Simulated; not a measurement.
Level of theory: DFT PBE, scalar-relativistic, plane waves, PAW. All cells share a 420 eV cutoff and Γ-centred k meshes spaced about 0.3 Å⁻¹ or finer (0.25 for metals, 2π included). No spin polarisation.

Temperature and zero-point effects are left out.

Two relaxed structures of HfTi2Ge3:

A. Space group Cmcm (No. 63), orthorhombic, a = 11.034 Å, b = 9.807 Å, c = 3.771 Å. Hf is surrounded by 5 Ge at 2.66–2.74 Å, 2 Ge at 3.01 Å, 2 Hf at 3.33 Å and 4 Ti at 3.39 Å; Ti has 5 Ge at 2.60–2.66 Å, 2 Ge at 2.88–2.90 Å, 4 Ti at 3.33–3.43 Å and 2 Hf at 3.39 Å; around Ge on a site of symmetry m2m lie 2 Ge at 2.56 Å, 1 Hf at 2.66 Å, 4 Ti at 2.66 Å and 2 Ti at 2.88 Å; Ge on a site of symmetry m has 3 Ti at 2.60–2.62 Å, 2 Ge at 2.65 Å, 2 Hf at 2.74 Å, 1 Ti at 2.90 Å and 1 Hf at 3.01 Å.

B. Space group Cmcm (No. 63), orthorhombic, a = 3.696 Å, b = 9.817 Å, c = 11.272 Å. Hf has 5 Ge at 2.66–2.73 Å, 2 Ge at 2.91 Å and 6 Ti at 3.33–3.38 Å; Ti is surrounded by 5 Ge at 2.60–2.67 Å, 2 Ge at 2.96 Å, 3 Ti at 3.31–3.48 Å and 3 Hf at 3.33–3.38 Å; around Ge on a site of symmetry m lie 2 Ge at 2.59–2.64 Å, 3 Ti at 2.60–2.63 Å, 2 Hf at 2.73 Å and 2 Ti at 2.96 Å; around Ge on a site of symmetry m2m lie 2 Ge at 2.64 Å, 1 Hf at 2.66 Å, 4 Ti at 2.67 Å and 2 Hf at 2.91 Å.

Question: Which placement of the atoms is lower in energy, and by how much?

Answer: They are level within the accuracy (5 meV/atom apart, with A the lower in these runs). The two share one framework of sites and differ in which element sits where. A has space group Cmcm (No. 63), 17.0 Å³/atom and no gap on its mesh; B has space group Cmcm (No. 63), 17.0 Å³/atom and no gap. Counting Ge atoms around Hf and Ti (those within 1.25 times the shortest such distance or 1.15 times the sum of covalent radii; a plus sign parts nearer from farther groups), A has Hf 5+2, Ti 7 and B has Hf 7, Ti 5+2. A and B both hold Ge–Ge chains. Both come from invented guesses.

For metals, differences of a few meV/atom aren't resolved. Spin–orbit coupling, which can matter for Hf, is left out.

Wall time of the runs, where recorded: PBE cell relaxation (10 runs, 6 to 12 atoms), 50 s to 6.6 min each on one thread; PBE phonon run, 20 min on 3 threads. They ran on Intel Xeon Platinum 8375C (Ice Lake). Launch command of the longest: `dft run input.yaml --threads 3 --pin off --max-ram 7680MiB --backend cpu --events-out ev --progress --plain --runs-dir out`. Each time covers all that its run computed. The hosts were shared, so the times are rough. The program was a development build.
